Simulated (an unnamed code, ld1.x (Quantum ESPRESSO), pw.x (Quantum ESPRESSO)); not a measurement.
**From atom to crystal: ultrasoft potential for mercury (Hg)**

- Element: mercury (Hg)
- Generator: ld1.x (Quantum ESPRESSO) 7.5
- Type: ultrasoft
- Functional: PBE
- Relativity: scalar-relativistic
- Frozen core: [Kr] 4d10 4f14
- Valence charge: 20
- Reference configuration: 5s2 5p6 5d10 6s2 6p0
- Partial waves: 5s (bound): rcut 1.35, rcutus 1.50 bohr; 6s (bound): rcut 1.35, rcutus 1.50 bohr; 5p (bound): rcut 1.40, rcutus 1.65 bohr; 6p (bound, empty): rcut 1.40, rcutus 1.65 bohr; 5d (bound): rcut 1.65, rcutus 1.85 bohr; 5d channel at -0.1 Ry: rcut 1.65, rcutus 1.85 bohr; 5f channel at -0.15 Ry: rcut 1.25, rcutus 1.70 bohr; 5f channel at 2.15 Ry: rcut 1.25, rcutus 1.70 bohr
- Local potential: all-electron potential smoothed inside 1.15 bohr (lloc = -2)
- Core correction: a·sin(br)/r model core inside 1.10 bohr
- Augmentation charge: PSQ, inside the norm-conserving radii

Crystal test: diamond Hg in pw.x 7.5, no spin, 8³ k-points, Fermi–Dirac smearing 0.01 Ry, cutoffs 85/680 Ry. The lattice is a test structure that the element need not adopt, and mesh and smearing are coarse.

pw.x input:

```
&control
  calculation='scf', prefix='x', pseudo_dir='./', outdir='./tmp', tstress=.true., disk_io='none'
/
&system
  ibrav=0, nat=2, ntyp=1, ecutwfc=85, ecutrho=680, nbnd=30,
  occupations='smearing', smearing='fd', degauss=0.01
/
&electrons
  conv_thr=1e-09, mixing_beta=0.4, electron_maxstep=70
/
ATOMIC_SPECIES
Hg 1.0 Hg.UPF
CELL_PARAMETERS angstrom
  0.00000000 3.76925797 3.76925797
  3.76925797 0.00000000 3.76925797
  3.76925797 3.76925797 0.00000000
ATOMIC_POSITIONS crystal
Hg 0.0000 0.0000 0.0000
Hg 0.2500 0.2500 0.2500
K_POINTS automatic
8 8 8 0 0 0
```

```bash
pw.x < Hg.scf.in > Hg.scf.out
```

**Question.** How does the run end?

**Answer.** Failed (cdiaghg: S matrix not positive definite). The atomic test gives a lowest overlap eigenvalue of -0.07 in the s channel. The ghost test of this file was not conclusive. Its overlap operator is not positive definite. The log shows:

```
Message from routine setup:
     using ibrav=0 with symmetry is DISCOURAGED, use correct ibrav instead
     lattice parameter (alat)  =      10.0733  a.u.
     unit-cell volume          =     722.7601 (a.u.)^3
     number of electrons       =        40.00
     number of Kohn-Sham states=           30
     kinetic-energy cutoff     =      85.0000  Ry
     charge density cutoff     =     680.0000  Ry
     scf convergence threshold =      1.0E-09
     Exchange-correlation= PBE
     number of k points=    29  Fermi-Dirac smearing, width (Ry)=  0.0100
     iteration #  1     ecut=    85.00 Ry     beta= 0.40
     total energy              =    -633.14256369 Ry
     estimated scf accuracy    <       0.00411719 Ry
     iteration #  2     ecut=    85.00 Ry     beta= 0.40
     total energy              =    -633.14303480 Ry
     estimated scf accuracy    <       0.00469595 Ry
     iteration #  3     ecut=    85.00 Ry     beta= 0.40
     total energy              =    -633.14368478 Ry
     estimated scf accuracy    <       0.00022794 Ry
     iteration #  4     ecut=    85.00 Ry     beta= 0.40
     total energy              =    -633.14370188 Ry
     estimated scf accuracy    <       0.00004392 Ry
     iteration #  5     ecut=    85.00 Ry     beta= 0.40
     total energy              =    -633.14371198 Ry
     estimated scf accuracy    <       0.00002441 Ry
     iteration #  6     ecut=    85.00 Ry     beta= 0.40
     total energy              =    -633.14371167 Ry
     estimated scf accuracy    <       0.00000633 Ry
     iteration #  7     ecut=    85.00 Ry     beta= 0.40
     total energy              =    -633.14371211 Ry
     estimated scf accuracy    <       0.00000040 Ry
     iteration #  8     ecut=    85.00 Ry     beta= 0.40
     Error in routine cdiaghg (99):
     S matrix not positive definite
```
